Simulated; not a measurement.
**Energy ranking of Tl₂SiI₂ structures**

These are results of DFT PBE, scalar-relativistic, plane waves, PAW, not measurements. Settings: cutoff 420 eV, Γ-centred meshes spaced at most about 0.3 Å⁻¹, and about 0.25 Å⁻¹ or finer for metals (2π included), Gaussian smearing. No spin polarisation.

The zero of energy is the elements' standard structures at the same level; no fitted shifts are applied.

All energies are static (0 K, no zero-point motion). The comparison covers the computed candidates alone. For metals, differences of a few meV/atom aren't resolved. No dispersion correction is applied, so the spacing and binding between layers, chains or molecules are poorly described (I4/mmm at 37.4 Å³/atom, Cmmm, P4/mmm), and this can change margins and order among such cells. Spin–orbit coupling, which can matter for I and Tl, is left out. The zero gap of I4/mmm at 37.4 Å³/atom, Cmmm, P4/mmm, P6/mmm may come from the functional, which often closes small gaps. The reference form of I is held partly by dispersion forces, which this level lacks.

Invented guesses were relaxed alike, and ends that match in structure were merged. ΔE counts from the first row. Coordination counts I or Si atoms around Tl (for each partner element, those within 1.25 times its shortest distance or 1.15 times the sum of covalent radii, where it is the nearest in units of that sum or under 1.3; a plus sign parts groups by distance over the sum of covalent radii; the shortest distance is added where it exceeds 1.18 times the sum of covalent radii). The ends were matched against large subsets of the Crystallography Open Database and the Materials Project, so a missing match doesn't prove that a structure is unreported.

```tsv
#	reached from	type and space group	atoms	Å³/atom	coordination	ΔE (meV/atom)	gap on mesh (eV)	in databases
1	Cs2HgO2 type (I4/mmm)	I4/mmm (No. 139)	5	37.4	Tl 4 from 3.4 Å	0	0.00	no match
2	Dy2InNi2 type (Cmmm)	Cmmm (No. 65)	5	40.0	Tl 4 from 3.4 Å	3	0.00	no match
3	random cell	P4/mmm (No. 123)	5	53.5	Tl 2+4	67	0.00	no match
4	RbP2Rh2 type (I4/mmm)	I4/mmm (No. 139)	5	35.3	Tl 4 from 3.7 Å	319	0.00	no match
5	random cell	P6/mmm (No. 191)	5	39.6	Tl 2	396	0.00	no match
6	random cell	P-6m2 (No. 187)	5	47.8	Tl 1	634	0.00	no match
```

The first two are tied within the noise. The first: Space group I4/mmm (No. 139), tetragonal, a = 4.393 Å, c = 19.404 Å. Tl has 1 Tl at 3.28 Å, 4 I at 3.41 Å and 4 Si at 3.51 Å; Si is surrounded by 2 I at 3.05 Å and 8 Tl at 3.51 Å; I is surrounded by 1 Si at 3.05 Å and 4 Tl at 3.41 Å. Its energy over the elements is +0.04 eV/atom. It can't be a ground state, since the elements alone are lower. An observed structure of this formula, if there is one, may be missing.

Space group I4/mmm (No. 139). a = 4.393 Å, b = 4.393 Å, c = 19.404 Å, α = 90.00°, β = 90.00°, γ = 90.00°
```tsv
atom	site	symmetry	x	y	z
Tl	4e	4mm	0.0000	0.0000	0.4155
Si	2a	4/mmm	0.0000	0.0000	0.0000
I	4e	4mm	0.0000	0.0000	0.1571
```

The second: Space group Cmmm (No. 65), orthorhombic, a = 4.431 Å, b = 20.469 Å, c = 4.408 Å. Around Tl lie 1 Tl at 3.31 Å, 4 I at 3.42 Å and 4 Si at 3.54 Å; Si has 2 I at 3.03 Å and 8 Tl at 3.54 Å; I is surrounded by 1 Si at 3.03 Å and 4 Tl at 3.42 Å. The shortest distance is 3.05 Å (Si–I) in the first and 3.03 Å (Si–I) in the second. Cells relaxed within their symmetry can be saddle points.
